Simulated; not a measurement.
## LaBi (WC-type structure): what the numbers say

Method: PBE, scalar-relativistic; no spin polarisation; PAW, 420 eV, 8×8×8 k-mesh, Gaussian smearing of 0.05 eV. The datasets are the program's generated set soft_2.

This is a trial structure: such lanthanide and actinide compounds mostly take the rock-salt structure.

The relaxed structure (symmetry read at 0.01 Å). It takes space group P-6m2 (No. 187, hexagonal). Conventional cell: a = 4.567 Å, b = 4.567 Å, c = 4.199 Å, α = 90.00°, β = 90.00°, γ = 120.00°. La (site symmetry -6m2) is surrounded by 6 Bi at 3.37 Å. Around Bi (site symmetry -6m2) lie 6 La at 3.37 Å. (Shells end 15 % past the nearest neighbour.)

Results at this level of theory:

| Quantity | Value |
| --- | --- |
| Volume | 37.92 Å³/atom |
| Band gap | zero (semimetal) |
| Density of states at the Fermi level | about 0.0009 states/(eV·atom) (so small a value isn't resolved on this mesh) |
| Bader charges | La 1.39; Bi -1.39 e |
| f electrons (orthogonalised atomic orbitals) | La 0.19 |
| Formation energy from the elements (0 K, uncorrected) | -0.86 eV/atom |
| Bulk modulus (Birch–Murnaghan) | 43 GPa |
| Pressure derivative B0′ | 4.2 |

Formal charges La³⁺, Bi³⁻ balance and leave closed shells on every ion, yet the run finds no gap: the anions' valence bands overlap the cations' empty bands. Semilocal functionals make gaps too small, by up to about 1 eV in such compounds, so the real crystal may have a narrow gap or be a semimetal.

Bader charges against formal ones: La +1.39 (+3), Bi −1.39 (−3). The cations give up 46 % of the formal charge; Bader charges stay under formal ones because the anions' density reaches into the cations' basins, the more so the higher the formal charge and the softer the anion.

Q: How stiff is it, in energy terms?

A: B0·V0 = 43.1 GPa × 37.91 Å³ = 10.20 eV/atom sets the scale: near the minimum ΔE ≈ ½ B0 V0 x², with x = V/V0 − 1, and a pressure of 0.4 GPa squeezes the volume by about 1 %. At the ends of the curve: x = −5.5 % predicts 15.3 meV/atom and the run gives 16.9; x = +10.0 % predicts 51.2 meV/atom and the run gives 43.4. The lopsidedness is anharmonic: atoms resist being pushed together more than being pulled apart.

No spin–orbit coupling, a notable omission for heavy elements.

Wall times with 2 atoms in the input, where recorded: PBE fixed-volume relaxation (7 runs), 11 to 14 s each; PBE single point, 25 s. They ran on 2 threads of Arm Neoverse V2. Launch command: `dft run input.yaml --threads 2 --pin off --max-ram 2662MiB --backend cpu --events-out ev --progress --plain --runs-dir out`. The times give a sense of scale, and aren't a controlled comparison. The hosts were shared with other jobs. The program was a development build.
